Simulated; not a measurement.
The elements of this relaxed trial crystal are hidden behind letters.

```
lattice vectors (Å)
   3.1911    0.0000    0.0000
  -1.5955    2.7636    0.0000
   0.0000    0.0000    5.6839
fractional positions
X 0.0000 0.0000 0.0000
Z 0.3333 0.6667 0.3661
Z 0.6667 0.3333 0.6339
```

Computed with DFT PBE, scalar-relativistic, plane waves, PAW. Cutoff 420 eV, Γ-centred 18×18×8 mesh (3-atom cell), Gaussian smearing of 0.10 eV, no spin polarisation.

```
Space group                                : P-3m1 (No. 164)
Conventional cell                          : a = 3.191 Å, c = 5.684 Å
Volume per atom                            : 16.71 Å³
Density                                    : 5.07 g/cm³
Formation energy                           : −0.34 eV/atom
Gap on the 18×18×8 mesh of the 3-atom cell : 0 eV (a metal)
```

Energies are uncorrected and count from the elements' standard states at the same level.

Question: X is a d-block element of period 5 and Z is a p-block element of period 3. Which elements are they?

Answer: X = Zr, Z = P, so the formula is ZrP2. Density times volume gives a mean mass of 5.07 × 16.71/1.6605 = 51.0 u per atom, and this set has 51.1 u. Around Zr lie 6 P at 2.78 Å and 6 Zr at 3.19 Å; around P lie 3 P at 2.39 Å and 3 Zr at 2.78 Å. Other sets within the hints have nearly the same mass, so mass alone doesn't settle it; this one was computed.

Symmetry constrained the relaxation, so the result can be a saddle point. Another cell of ZrP2 relaxed alike, in P1, lies 0.44 eV/atom lower, so this cell isn't the stable form at this level.

Wall time of the runs, where recorded: PBE single point (2 runs, 3 atoms), 1.3 to 3.5 s each; PBE cell relaxation (3 runs, 3 to 6 atoms), 17 s to 15 min each. They ran on one thread of Arm Neoverse V2. Launch command: `dft run input.yaml --threads 1 --pin off --max-ram 2560MiB --backend cpu --events-out ev --progress --plain --runs-dir out`. This isn't a like-for-like benchmark. The hosts were shared, and the program was a development build.
